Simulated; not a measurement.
## Electric field gradients in HfSeO

The cell is an entry of the Crystallography Open Database (COD), relaxed with PBE at fixed cell and then changed (all 4 O of one site replaced by Se, ions relaxed).

Space group P2_1/c (No. 14); a = 5.1180, b = 5.1857, c = 5.2841 Å, β = 99.35°.

| site | Wyckoff | site symmetry | x | y | z |
| --- | --- | --- | --- | --- | --- |
| Hf | 4e | 1 | 0.2537 | 0.1269 | 0.1521 |
| Se | 4e | 1 | 0.3344 | 0.8209 | 0.5339 |
| O | 4e | 1 | 0.0682 | 0.4046 | 0.2913 |

One atom of each set is listed.

Computed with an electronic-structure code: DFT, PBE, plane waves and PAW (field gradients read without the response of the frozen cores, which leaves them typically 4 to 6 % off), scalar-relativistic, 420 eV cutoff, Γ-centred 4×4×4 k-points, Fermi–Dirac smearing 0.02 eV.

C_Q = eQV_zz/h, which is 24.18 MHz for Q = 1 b and V_zz = 10²¹ V/m²; η = (V_xx − V_yy)/V_zz. ν_Q = 3|C_Q|/[2I(2I − 1)].

Hf-179: I = 9/2, Q = 3793 mb; ¹⁷O: I = 5/2, Q = -25.58 mb. Quadrupole moments are those of Pyykkö's year-2017 table.

```tsv
site	atoms	first shell	C_Q (MHz)	η	ν_Q (MHz)
Hf	4	3 O at 1.94–2.07 Å, 6 Se at 2.46–3.17 Å; also 4 Hf at 2.93–3.46 Å	1941	0.84	80.9
O	4	3 Hf at 1.94–2.07 Å	2.20	0.84	0.331
```

Se has no stable isotope with a ground-state quadrupole moment in the table, so these sites are left out.

The substituted crystal keeps its parent's cell, where the PBE pressure is 88 GPa, so with PBE the cell would grow if it were relaxed. The run finds no gap above 0.1 eV (a metal, or nearly one), so the gradients can move by 10 % or more with the k-mesh. Without spin–orbit coupling the gradients at and beside Hf can be off by some per cent, at some sites by more.

The relaxation (10 steps) took 2.9 min of wall time (2.9 min of CPU time) and 0.77 GiB at its peak, on 1 thread of Intel Xeon 6975P-C (Granite Rapids) (x86_64; 16 cores open to the job, memory cap 3.0 GiB, no GPU), a shared host with a load of 0.1 a core.
